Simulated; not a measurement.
Method: DFT PBE, scalar-relativistic, plane waves, PAW. Settings: cutoff 420 eV, Γ-centred meshes spaced at most about 0.3 Å⁻¹, and about 0.25 Å⁻¹ or finer for metals (2π included), Gaussian smearing. No spin polarisation.

Temperature and zero-point effects are left out.

Compare these two cells of SnW2, each relaxed at this level.

A.

```
CELL_PARAMETERS angstrom
4.27397 0.00000 0.00000
0.00000 4.27397 0.00000
0.00000 0.00000 6.58489
ATOMIC_POSITIONS crystal
Sn 0.50000 0.00000 0.32570
Sn 0.00000 0.50000 0.67430
W 0.00000 0.00000 0.00000
W 0.50000 0.50000 0.00000
W 0.50000 0.00000 0.76278
W 0.00000 0.50000 0.23722
```

B.

```
CELL_PARAMETERS angstrom
0.00000 3.82929 3.82929
3.82929 0.00000 3.82929
3.82929 3.82929 0.00000
ATOMIC_POSITIONS crystal
Sn 0.25000 0.25000 0.25000
Sn 0.00000 0.00000 0.00000
W 0.62500 0.12500 0.62500
W 0.62500 0.62500 0.12500
W 0.12500 0.62500 0.62500
W 0.62500 0.62500 0.62500
```

Task: Which is lower in energy, and by how much?

Result: A is lower, by 181 meV/atom. A has the Cu2Sb type, space group P4/nmm (No. 129), 20.0 Å³/atom and no gap on its mesh; B has the cubic Laves (C15) type, space group Fd-3m (No. 227), 18.7 Å³/atom and no gap. Counting all near atoms (those within 1.25 times the shortest distance at each site; a plus sign parts nearer from farther groups; a slash parts the counts of unlike sites), A has Sn 9, W 9/4+8 and B has Sn 16, W 6+6. The lower one is the more open, so pressure narrows the difference. Even the lower one lies +0.46 eV/atom against the reference forms of the elements (uncorrected), so neither is stable at this level. Both come from invented guesses.

Spin–orbit coupling, which can matter for W, is left out. Cells relaxed within their symmetry can be saddle points.
